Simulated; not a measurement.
AlB2-type GdSi2

The computed numbers are results of PBE+U (U_eff = 6 eV on Gd 4f), scalar-relativistic (collinear spin) in a plane-wave PAW code at 420 eV, Γ-centred 3×3×5 mesh, 0.05 eV Gaussian smearing; PAW files: the program's generated set soft_2.

```xyz
12
Lattice="8.2066 0.0000 0.0000 -4.1033 7.1072 0.0000 0.0000 0.0000 4.0331" Properties=species:S:1:pos:R:3 pbc="T T T"
Gd    0.0000    0.0000    0.0000
Si    0.0000    2.3691    2.0166
Si    2.0517    1.1845    2.0166
Gd   -2.0517    3.5536    0.0000
Si   -2.0517    5.9226    2.0166
Si    0.0000    4.7381    2.0166
Gd    4.1033    0.0000    0.0000
Si    4.1033    2.3691    2.0166
Si    6.1550    1.1845    2.0166
Gd    2.0517    3.5536    0.0000
Si    2.0517    5.9226    2.0166
Si    4.1033    4.7381    2.0166
```

This is a trial structure made by placing the elements on a prototype's sites, so it needn't be the stable form.

Starting moments: Gd 7.8 μB on each such atom, all parallel.

The run ends ferromagnetic, with site spin moments Gd 7.06 μB.

The cell above (space group P6/mmm at a tolerance of 0.05 Å) comes from a relaxation within its symmetry on a finer mesh. All atoms were then moved at random (spread 0.10 Å) and the cell was relaxed without symmetry.

A non-hydrostatic stress of up to 1.5 GPa remains in this cell.

What does it relax into?

It returns: the energy ends 1.7 meV/atom under the undisturbed cell and space group P6/mmm is found again (tolerance 0.05 Å). The test covers only distortions that fit this cell.

No spin–orbit coupling, a notable omission for heavy elements. The run wasn't fully tested for a lower electronic state. The program warned that another magnetic order may lie lower. Site moments are of spin, integrated over atomic spheres. No antiparallel order was tried. The k-mesh is coarse, so small energy differences aren't converged.

Wall times with 12 atoms in the input, where recorded: PBE+U single point, 32 s; PBE+U cell relaxation, 5.7 min. They ran on 2 threads of Arm Neoverse V2. Launch command: `dft run input.yaml --threads 2 --pin off --max-ram 2662MiB --backend cpu --events-out ev --progress --plain --runs-dir out`. The times give a sense of scale, and aren't a controlled comparison. The hosts were shared with other jobs. The program was a development build.
